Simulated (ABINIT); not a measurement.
# GaF (P4/mmm) in ABINIT: single point with PBEsol

Aim: the single point of GaF with PBEsol.

Everything below comes from runs of ABINIT 10.8.3 (patched build). Logs are shortened: lines on timing, memory, paths and dates and some standing lists are left out, and cuts for length are marked. The log counts tension as positive stress, the text compression.

## Step 1: The crystal as given

The structure is tetragonal, space group P4/mmm (No. 123). The conventional cell has a = 2.888 Å, b = 2.888 Å, c = 3.916 Å, α = 90.00°, β = 90.00°, γ = 90.00°. Ga (site symmetry 4/mmm) is surrounded by 8 F at 2.83 Å and 4 Ga at 2.89 Å. Around F (site symmetry 4/mmm) lie 8 Ga at 2.83 Å and 4 F at 2.89 Å.

The cell was built by a generator and needn't be a form met in nature.

## Step 2: Single point, PBEsol

Contents of run.abi:

```
# Pseudopotentials
pp_dirpath "./"
pseudos "Ga.upf, F.upf"

# Structure
acell 3*1.0
rprim
     5.4568772814     0.0000000000     0.0000000000
     0.0000000000     5.4568772814     0.0000000000
     0.0000000000     0.0000000000     7.4004148692
ntypat 2
znucl 31 9
natom 2
typat 1 2
xcart
     0.0000000000     0.0000000000     0.0000000000
     2.7284386407     2.7284386407     3.7002074346

# Plane-wave basis
ecut 36.0

# k points
kptopt 1
ngkpt 7 7 5
nshiftk 1
shiftk 0.0 0.0 0.0

# Exchange and correlation
ixc -116133

# Bands and occupations
nband 14
occopt 3
tsmear 0.05 eV

# SCF cycle
nstep 100
tolvrs 1.0e-10

# Output
iomode 3
prtwf 0
prtden 0
prteig 0
prtebands 0
enunit 2
```

Potentials or basis: PseudoDojo NC SR PBEsol v0.4.1 standard.

Started as:

```console
mpirun --bind-to none -np 4 abinit run.abi > log 2>&1
```

run.abo:

```text
.Version 10.8.3 of ABINIT
 Symmetries : space group P4/m m m (#123); Bravais tP (primitive tetrag.)
================================================================================
 Values of the parameters that define the memory need of the present run
     intxc =       0    ionmov =       0      iscf =       7    lmnmax =       6
     lnmax =       6     mgfft =      40  mpssoang =       3    mqgrid =    3001
     natom =       2  nloc_mem =       1    nspden =       1   nspinor =       1
    nsppol =       1      nsym =      16    n1xccc =    2501    ntypat =       2
    occopt =       3   xclevel =       2
       mpw =        2304          nfft =       36000          nkpt =          30
================================================================================
================================================================================

--------------------------------------------------------------------------------
------------- Echo of variables that govern the present computation ------------
--------------------------------------------------------------------------------
 -outvars: echo values of preprocessed input variables --------
            acell      1.0000000000E+00  1.0000000000E+00  1.0000000000E+00 Bohr
              amu      6.97230000E+01  1.89984032E+01
             ecut      3.60000000E+01 Hartree
           enunit           2
              ixc     -116133
         kptrlatt        7    0    0      0    7    0      0    0    5
          kptrlen      3.70020743E+01
            natom           2
            nband          14
            ngfft          30      30      40
             nkpt          30
            nstep         100
             nsym          16
           ntypat           2
           occopt           3
           prtden           0
        prtebands           0
           prteig           0
            prtwf           0
            rprim      5.4568772814E+00  0.0000000000E+00  0.0000000000E+00
                       0.0000000000E+00  5.4568772814E+00  0.0000000000E+00
                       0.0000000000E+00  0.0000000000E+00  7.4004148692E+00
          spgroup         123
           tolvrs      1.00000000E-10
           tsmear      1.83746611E-03 Hartree
            typat      1  2
           xangst      0.0000000000E+00  0.0000000000E+00  0.0000000000E+00
                       1.4438275490E+00  1.4438275490E+00  1.9580654487E+00
            xcart      0.0000000000E+00  0.0000000000E+00  0.0000000000E+00
                       2.7284386407E+00  2.7284386407E+00  3.7002074346E+00
             xred      0.0000000000E+00  0.0000000000E+00  0.0000000000E+00
                       5.0000000000E-01  5.0000000000E-01  5.0000000000E-01
            znucl       31.00000    9.00000

================================================================================

 chkinp: Checking input parameters for consistency.

================================================================================
== DATASET  1 ==================================================================

--- !DatasetInfo
iteration_state: {dtset: 1, }
dimensions: {natom: 2, nkpt: 30, mband: 14, nsppol: 1, nspinor: 1, nspden: 1, mpw: 2304, }
cutoff_energies: {ecut:  36.0, pawecutdg:  -1.0, }
electrons: {nelect:   2.00000000E+01, charge:   0.00000000E+00, occopt:   3.00000000E+00, tsmear:   1.83746611E-03, }
meta: {optdriver: 0, ionmov: 0, optcell: 0, iscf: 7, paral_kgb: 0, }
...

 Real(R)+Recip(G) space primitive vectors, cartesian coordinates (Bohr,Bohr^-1):
 R(1)=  5.4568773  0.0000000  0.0000000  G(1)=  0.1832550  0.0000000  0.0000000
 R(2)=  0.0000000  5.4568773  0.0000000  G(2)=  0.0000000  0.1832550  0.0000000
 R(3)=  0.0000000  0.0000000  7.4004149  G(3)=  0.0000000  0.0000000  0.1351276
 Unit cell volume ucvol=  2.2036593E+02 bohr^3
 Angles (23,13,12)=  9.00000000E+01  9.00000000E+01  9.00000000E+01 degrees

 getcut: wavevector=  0.0000  0.0000  0.0000  ngfft=  30  30  40
         ecut(hartree)=     36.000   => boxcut(ratio)=   2.00119

--- Pseudopotential description ------------------------------------------------
- pspini: atom type   1  psp file is ./Ga.upf
12 -116133 2 -1 1902                          pspcod,pspxc,lmax,lloc,mmax
     nproj     2     2     2

- pspini: atom type   2  psp file is ./F.upf
12 -116133 2 -1 832                           pspcod,pspxc,lmax,lloc,mmax
     nproj     2     2     1

   5.88158668E+02                                ecore*ucvol(ha*bohr**3)
--------------------------------------------------------------------------------

================================================================================

--- !BeginCycle
iteration_state: {dtset: 1, }
solver: {iscf: 7, nstep: 100, nline: 4, wfoptalg: 0, }
tolerances: {tolvrs: 1.00E-10, }
...

     iter   Etot(hartree)      deltaE(h)  residm     vres2
 ETOT  1  -100.10396206281    -1.001E+02 5.378E-01 5.920E+02
 ETOT  2  -100.39422981914    -2.903E-01 3.504E-02 1.497E+03
 ETOT  3  -100.89200831216    -4.978E-01 8.807E-03 5.600E+01
 ETOT  4  -100.90350831636    -1.150E-02 3.766E-03 2.141E+01
 ETOT  5  -100.90774784351    -4.240E-03 1.459E-03 4.653E-01
 ETOT  6  -100.90789119894    -1.434E-04 3.844E-03 2.236E-01
 ETOT  7  -100.90791870687    -2.751E-05 3.657E-04 1.943E-03
 ETOT  8  -100.90791954342    -8.366E-07 1.363E-03 1.661E-04
 ETOT  9  -100.90791957378    -3.037E-08 1.764E-04 6.782E-07
 ETOT 10  -100.90791957396    -1.760E-10 2.516E-04 2.789E-07
 ETOT 11  -100.90791957400    -4.317E-11 1.333E-04 1.023E-09
 ETOT 12  -100.90791957401    -1.990E-12 4.942E-05 8.363E-12

 At SCF step   12       vres2   =  8.36E-12 < tolvrs=  1.00E-10 =>converged.

 Cartesian components of stress tensor (hartree/bohr^3)
  sigma(1 1)=  1.45505060E-04  sigma(3 2)=  0.00000000E+00
  sigma(2 2)=  1.45505060E-04  sigma(3 1)=  0.00000000E+00
  sigma(3 3)=  6.57477432E-04  sigma(2 1)=  0.00000000E+00

--- !ResultsGS
iteration_state: {dtset: 1, }
comment   : Summary of ground state results
lattice_vectors:
- [  5.4568773,   0.0000000,   0.0000000, ]
- [  0.0000000,   5.4568773,   0.0000000, ]
- [  0.0000000,   0.0000000,   7.4004149, ]
lattice_lengths: [   5.45688,    5.45688,    7.40041, ]
lattice_angles: [ 90.000,  90.000,  90.000, ] # degrees, (23, 13, 12)
lattice_volume:   2.2036593E+02
convergence: {deltae: -1.990E-12, res2:  8.363E-12, residm:  4.942E-05, diffor: null, }
etotal    :  -1.00907920E+02
entropy   :   0.00000000E+00
fermie    :   7.33005715E-02
cartesian_stress_tensor: # hartree/bohr^3
- [  1.45505060E-04,   0.00000000E+00,   0.00000000E+00, ]
- [  0.00000000E+00,   1.45505060E-04,   0.00000000E+00, ]
- [  0.00000000E+00,   0.00000000E+00,   6.57477432E-04, ]
pressure_GPa:  -9.3018E+00
xred      :
- [  0.0000E+00,   0.0000E+00,   0.0000E+00, Ga]
- [  5.0000E-01,   5.0000E-01,   5.0000E-01,  F]
cartesian_forces: # hartree/bohr
- [ -0.00000000E+00,  -0.00000000E+00,  -0.00000000E+00, ]
- [ -0.00000000E+00,  -0.00000000E+00,  -0.00000000E+00, ]
force_length_stats: {min:   0.00000000E+00, max:   0.00000000E+00, mean:   0.00000000E+00, }
...

 Integrated electronic density in atomic spheres:
 ------------------------------------------------
 Atom  Sphere_radius  Integrated_density
    1        2.00000         10.69676821
    2        2.00000          6.88886499
================================================================================

 ----iterations are completed or convergence reached----

 Mean square residual over all n,k,spin=   24.894E-08; max=  49.423E-06
 reduced coordinates (array xred) for    2 atoms
       0.000000000000      0.000000000000      0.000000000000
       0.500000000000      0.500000000000      0.500000000000
 rms dE/dt=  0.0000E+00; max dE/dt=  0.0000E+00; dE/dt below (all hartree)
    1       0.000000000000      0.000000000000      0.000000000000
    2       0.000000000000      0.000000000000      0.000000000000

 cartesian coordinates (angstrom) at end:
    1      0.00000000000000     0.00000000000000     0.00000000000000
    2      1.44382754902609     1.44382754902609     1.95806544867580

 cartesian forces (hartree/bohr) at end:
    1     -0.00000000000000    -0.00000000000000    -0.00000000000000
    2     -0.00000000000000    -0.00000000000000    -0.00000000000000
 frms,max,avg= 0.0000000E+00 0.0000000E+00   0.000E+00  0.000E+00  0.000E+00 h/b

 cartesian forces (eV/Angstrom) at end:
    1     -0.00000000000000    -0.00000000000000    -0.00000000000000
    2     -0.00000000000000    -0.00000000000000    -0.00000000000000
 frms,max,avg= 0.0000000E+00 0.0000000E+00   0.000E+00  0.000E+00  0.000E+00 e/A
 length scales=  1.000000000000  1.000000000000  1.000000000000 bohr
              =  0.529177210544  0.529177210544  0.529177210544 angstroms
 Fermi (or HOMO) energy (hartree) =   0.07330   Average Vxc (hartree)=  -0.37532
 Eigenvalues (hartree) for nkpt=  30  k points:
 kpt#   1, nband= 14, wtk=  0.00408, kpt=  0.0000  0.0000  0.0000 (reduced coord)
  -0.70761   -0.46077   -0.45360   -0.44874   -0.44788   -0.44788   -0.17015   -0.06241
  -0.00118   -0.00118    0.27473    0.40114    0.44456    0.44456
      occupation numbers for kpt#   1
   2.00000    2.00000    2.00000    2.00000    2.00000    2.00000    2.00000    2.00000
   2.00000    2.00000    0.00000    0.00000    0.00000    0.00000
 prteigrs : prtvol=0 or 1, do not print more k-points.

 Fermi (or HOMO) energy (eV) =   1.99461   Average Vxc (eV)= -10.21287
 Eigenvalues (   eV  ) for nkpt=  30  k points:
 kpt#   1, nband= 14, wtk=  0.00408, kpt=  0.0000  0.0000  0.0000 (reduced coord)
 -19.25506  -12.53809  -12.34319  -12.21089  -12.18753  -12.18753   -4.62996   -1.69839
  -0.03223   -0.03223    7.47589   10.91558   12.09712   12.09712
 prteigrs : prtvol=0 or 1, do not print more k-points.

--- !EnergyTerms
iteration_state     : {dtset: 1, }
comment             : Components of total free energy in Hartree
kinetic             :  7.85685438734443E+01
hartree             :  2.77323961169946E+01
xc                  : -2.60223244166916E+01
Ewald energy        : -6.29990096896981E+01
psp_core            :  2.66900913799975E+00
local_psp           : -8.01758541996082E+01
non_local_psp       : -4.06806793440540E+01
internal            : -1.00907918521613E+02
'-kT*entropy'       : -1.05239260749821E-06
total_energy        : -1.00907919574006E+02
total_energy_eV     : -2.74584437480666E+03
band_energy         : -6.24414091519874E+00
...

 Cartesian components of stress tensor (hartree/bohr^3)
  sigma(1 1)=  1.45505060E-04  sigma(3 2)=  0.00000000E+00
  sigma(2 2)=  1.45505060E-04  sigma(3 1)=  0.00000000E+00
  sigma(3 3)=  6.57477432E-04  sigma(2 1)=  0.00000000E+00

-Cartesian components of stress tensor (GPa)         [Pressure= -9.3018E+00 GPa]
- sigma(1 1)=  4.28090667E+00  sigma(3 2)=  0.00000000E+00
- sigma(2 2)=  4.28090667E+00  sigma(3 1)=  0.00000000E+00
- sigma(3 3)=  1.93436539E+01  sigma(2 1)=  0.00000000E+00

== END DATASET(S) ==============================================================
================================================================================

 -outvars: echo values of variables after computation  --------
            acell      1.0000000000E+00  1.0000000000E+00  1.0000000000E+00 Bohr
           etotal     -1.0090791957E+02
            fcart     -0.0000000000E+00 -0.0000000000E+00 -0.0000000000E+00
                      -0.0000000000E+00 -0.0000000000E+00 -0.0000000000E+00
            rprim      5.4568772814E+00  0.0000000000E+00  0.0000000000E+00
                       0.0000000000E+00  5.4568772814E+00  0.0000000000E+00
                       0.0000000000E+00  0.0000000000E+00  7.4004148692E+00
           strten      1.4550506038E-04  1.4550506038E-04  6.5747743173E-04
                       0.0000000000E+00  0.0000000000E+00  0.0000000000E+00
           xangst      0.0000000000E+00  0.0000000000E+00  0.0000000000E+00
                       1.4438275490E+00  1.4438275490E+00  1.9580654487E+00
             xred      0.0000000000E+00  0.0000000000E+00  0.0000000000E+00
                       5.0000000000E-01  5.0000000000E-01  5.0000000000E-01
 Calculation completed.
```

It took 18 s on 4 MPI ranks of AMD EPYC 7R43 (Zen 3), shared host; peak memory 0.24 GiB.

What came out:

- Free energy: -2745.8444 eV
- Pressure: -9.3 GPa
- Band gap on the k mesh: 0.75 eV, indirect (least direct gap 1.97 eV)
- Valence electrons inside the program's atomic spheres: Ga 10.70; F 6.89

Caveat: the cutoff is short for stress, so the pressure is rough; an odd mesh through Γ misses points on the zone boundary, where band edges often lie.
